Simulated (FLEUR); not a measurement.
Computed results, one entry a study.

```
! title: Magnetic state of 1 ML Co on Os(0001), fcc site, 1 substrate layers from several starts
! method: PBE; all-electron FLAPW film, Dirac cores, scalar-relativistic bands (and 1 further level or step)
! program: FLEUR MaX-R8.1
! settings of one run: kmax 3.6 1/bohr, gmax 10.8 1/bohr, muffin tin radii Os: 2.35, Co: 2.35 bohr, lmax Os: [8, 6], Co: [8, 6], hist occupations, smearing width 0.05 eV, mixer Anderson, mixing 0.03, max iterations 120, stop 2.00e-5 me/bohr³, film mode on, collinear spin, 12×12×1 k-mesh, mesh matched on, starting moments 0 2 μB
! cost: 4 runs, 12 min in all on 2 MPI ranks of Arm Neoverse V1, shared host (the runs of this entry)
! notes: The run is spin-polarised, with a total moment of 1.87 μB a cell. Only 3 starts were tried; other patterns of signs, canted and longer-period orders were not. With one substrate layer the cell is a free-standing, unrelaxed film and no surface; fcc and hcp sites are then the same.
! lowest state found: ferromagnetic (initial ferro +)
! largest site spin moment: 1.81 μB
! next finished state: antiferromagnetic, 133 meV a seeded atom higher
! energy gained by spin polarisation: 260 meV a seeded atom
! orbital moment on the atom of largest spin, along its spin (spin–orbit run): 0.124 μB
CELL_PARAMETERS angstrom
2.73410 0.00000 0.00000
-1.36705 2.36780 0.00000
0.00000 0.00000 16.08739
ATOMIC_POSITIONS crystal
Os 0.00000 0.00000 0.43512
Co 0.66667 0.33333 0.56488
```

[Logs and program files are shortened in this print: banners, set-up blocks, solver, clock and traceback lines can be left out without a mark of their own.]

[Logs are printed without paths, hosts, clocks, repeated set-up lines and the standing remarks that a program may print on its own settings, such as how far it seeks lower states.]

[Hosts, paths, dates, database ids (printed as entryN), source tags and the programs' standing remarks are cut or masked in the printed files.]

[Where a cell is said to come from a database of computed structures, the database is the Materials Project.]
